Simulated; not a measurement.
**Notes on Al₂Au**

```
CELL_PARAMETERS angstrom
5.73577 0.00000 0.00000
0.00000 5.73577 0.00000
0.00000 0.00000 5.73577
ATOMIC_POSITIONS crystal
Au 0.00000 0.00000 0.00000
Au 0.50000 0.00000 0.50000
Au 0.50000 0.50000 0.00000
Au 0.00000 0.50000 0.50000
Al 0.38600 0.38600 0.38600
Al 0.11400 0.61400 0.88600
Al 0.88600 0.11400 0.61400
Al 0.61400 0.88600 0.11400
Al 0.61400 0.61400 0.61400
Al 0.88600 0.38600 0.11400
Al 0.11400 0.88600 0.38600
Al 0.38600 0.11400 0.88600
```

Single point with a composed functional ({exchange: {rpbe: 0.37, rpw86: 0.63}, correlation: pbe}), no spin polarisation. Cutoff 420 eV, PAW datasets, 6×6×6 Γ-centred k mesh, fermi-dirac filling (width 0.018 eV).

Problem. Metal or insulator?

Solution. It is a metal, with about 4.3 states/eV a cell as the mean within 0.25 eV of the Fermi level, mostly Al p (66 %) and Al s (19 %).

Problem. Which element gives electrons and which takes them?

Solution. Bader charges in e: Al +1.65, Au -2.86. In the mean Al gives up most and Au takes most. There are 4 density maxima away from the nuclei.

Problem. Which atom feels the largest force, and which way?

Solution. The largest is on Al6 (and as large on other atoms): 2.13 eV/Å, components (1.23, 1.23, -1.23). It makes 180° with the line to a nearest neighbour, Al10 at 2.27 Å, pointing away from it.

Problem. Is the cell too large or too small?

Solution. The pressure is 41.7 GPa (compression positive), so with the atoms held at these fractions the cell would first expand; the forces are large, so a full relaxation may end otherwise.

Origin: a known structure type with other elements, at an estimated volume, so it need not be a known compound. Caveats: atoms or cell far from equilibrium; forces of this functional can be a tenth off on these datasets.

Time and hardware: the run behind this (12 atoms in its input) took 5.1 min (wall time) on one thread (processor not recorded). The program was a development build.
